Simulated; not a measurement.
Level of theory: DFT PBE, scalar-relativistic, plane waves, PAW. Settings: cutoff 420 eV, Γ-centred meshes spaced at most about 0.3 Å⁻¹, and about 0.25 Å⁻¹ or finer for metals (2π included), Gaussian smearing. No spin polarisation.

All energies are static (0 K, no zero-point motion).

Compare these two cells of TiGa₂S₄, each relaxed at this level.

A.

```yaml
crystal:
  lattice:
    - [0.00000, 5.18479, 5.18479]
    - [5.18479, 0.00000, 5.18479]
    - [5.18479, 5.18479, 0.00000]
  atoms:
    - { symbol: Ti, position: [0.50000, 0.50000, 0.50000] }
    - { symbol: Ti, position: [0.75000, 0.75000, 0.75000] }
    - { symbol: Ga, position: [0.62500, 0.12500, 0.12500] }
    - { symbol: Ga, position: [0.12500, 0.62500, 0.12500] }
    - { symbol: Ga, position: [0.12500, 0.12500, 0.12500] }
    - { symbol: Ga, position: [0.12500, 0.12500, 0.62500] }
    - { symbol: S, position: [0.88940, 0.37020, 0.37020] }
    - { symbol: S, position: [0.37020, 0.37020, 0.88940] }
    - { symbol: S, position: [0.37020, 0.88940, 0.37020] }
    - { symbol: S, position: [0.37020, 0.37020, 0.37020] }
    - { symbol: S, position: [0.87980, 0.36060, 0.87980] }
    - { symbol: S, position: [0.87980, 0.87980, 0.36060] }
    - { symbol: S, position: [0.87980, 0.87980, 0.87980] }
    - { symbol: S, position: [0.36060, 0.87980, 0.87980] }
```

B.

```yaml
crystal:
  lattice:
    - [3.53815, 0.00000, 0.00000]
    - [-1.76908, 3.06413, 0.00000]
    - [0.00000, 0.00000, 15.48333]
  atoms:
    - { symbol: Ti, position: [0.00000, 0.00000, 0.00028] }
    - { symbol: Ga, position: [0.33333, 0.66667, 0.42010] }
    - { symbol: Ga, position: [0.33333, 0.66667, 0.57947] }
    - { symbol: S, position: [0.00000, 0.00000, 0.34741] }
    - { symbol: S, position: [0.00000, 0.00000, 0.65217] }
    - { symbol: S, position: [0.66667, 0.33333, 0.91201] }
    - { symbol: S, position: [0.33333, 0.66667, 0.08855] }
```

**Question.** Which would you expect to be lower, and how large is the difference?

**Answer.** B is lower, by 208 meV/atom. A has the spinel type, space group Fd-3m (No. 227), 19.9 Å³/atom and no gap on its mesh; B has space group P3m1 (No. 156), 24.0 Å³/atom and a gap of 0.42 eV. Counting S atoms around Ga and Ti (those within 1.25 times the shortest such distance or 1.15 times the sum of covalent radii, 1.27 where that leaves under three), A has Ti 4, Ga 6 and B has Ti 6, Ga 3. In A, around Ti lie 4 S at 2.33 Å; Ga has 6 S at 2.54 Å; S is surrounded by 1 Ti at 2.33 Å and 3 Ga at 2.54 Å. In B, Ti is surrounded by 6 S at 2.46 Å; around Ga on its first site lie 3 S at 2.33 Å and 1 Ga at 2.47 Å; around S on its first site lie 3 Ga at 2.33 Å; 4 more sites not described. Both come from invented guesses.

Weakly bound directions are ill-defined at this level, which has no dispersion term (P3m1), and this can change margins and order among such cells. Kohn–Sham gaps at this level usually fall short of measured ones. Cells relaxed within their symmetry can be saddle points.
